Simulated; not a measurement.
**Sr (sc type): a single-point run**

Wanted: a converged single-point run for Sr (sc type), and a check of what comes out.

Program: an electronic-structure code. Level of theory: DFT, PBE, all-electron PAW with datasets made for the crystal, scalar-relativistic. These are calculated values, not measurements.

1 further run of the same task is left out (set aside as unsound or not needed).

**1. The structure to begin with**

Symmetry: P4/mmm, No. 123, tetragonal system. The conventional cell has a = 3.927 Å, b = 3.927 Å, c = 3.850 Å, α = 90.00°, β = 90.00°, γ = 90.00°. Around Sr (site symmetry 4/mmm) lie 6 Sr at 3.85 to 3.93 Å.

As a file:

```cif
data_structure
_symmetry_space_group_name_H-M 'P4/mmm'
_symmetry_Int_Tables_number 123
_cell_length_a 3.9266
_cell_length_b 3.9266
_cell_length_c 3.8496
_cell_angle_alpha 90.000
_cell_angle_beta 90.000
_cell_angle_gamma 90.000
_cell_volume 59.35
loop_
_atom_site_label
_atom_site_type_symbol
_atom_site_symmetry_multiplicity
_atom_site_Wyckoff_symbol
_atom_site_fract_x
_atom_site_fract_y
_atom_site_fract_z
_atom_site_occupancy
Sr1 Sr 1 a 0.00000 0.00000 0.00000 1
```

**2. The run**

Contents of input.yaml:

```yaml
crystal:
  lattice:
    - [3.926573778, 0.0, 0.0]
    - [0.0, 3.926573778, 0.0]
    - [0.0, 0.0, 3.8495821353]
  atoms:
    - { symbol: Sr, position: [0.0, 0.0, 0.0] }
kpoints:
  mp_grid: { grid: [13, 13, 13] }
scf:
  occupations: { method: fixed }
  max_iter: 50
hamiltonian:
  xc: pbe
  pseudopotentials: { kind: all_electron, datasets: crystal }
output:
  forces: true
  stress: true
  eigenvalues: true
  efg: { contact_densities: true }
```

Launch:

```console
$ dft run input.yaml --threads 1 --pin off --max-ram 2048MiB --backend cpu --events-out ev --progress --plain --runs-dir out
```

What happens when this is run?

The run converged and reported no error, with warnings (band overlap at count, crystal datasets made, gradients without spin orbit). That alone doesn't make the input a sound one.

The suspect setting: scf.occupations.method is fixed; scf.occupations.width is missing. What could go wrong: fixed occupations where they can't hold. The run converged, but that does not make its result sound.

The test: set scf.occupations.method to fermi_dirac and scf.occupations.width to 0.05.

Time and hardware: of two timed runs behind this, the shorter took 4.3 s of wall time and the longer 5.6 s, on one thread of Arm Neoverse V2. The hosts were shared, so the times are rough. The program was a development build.
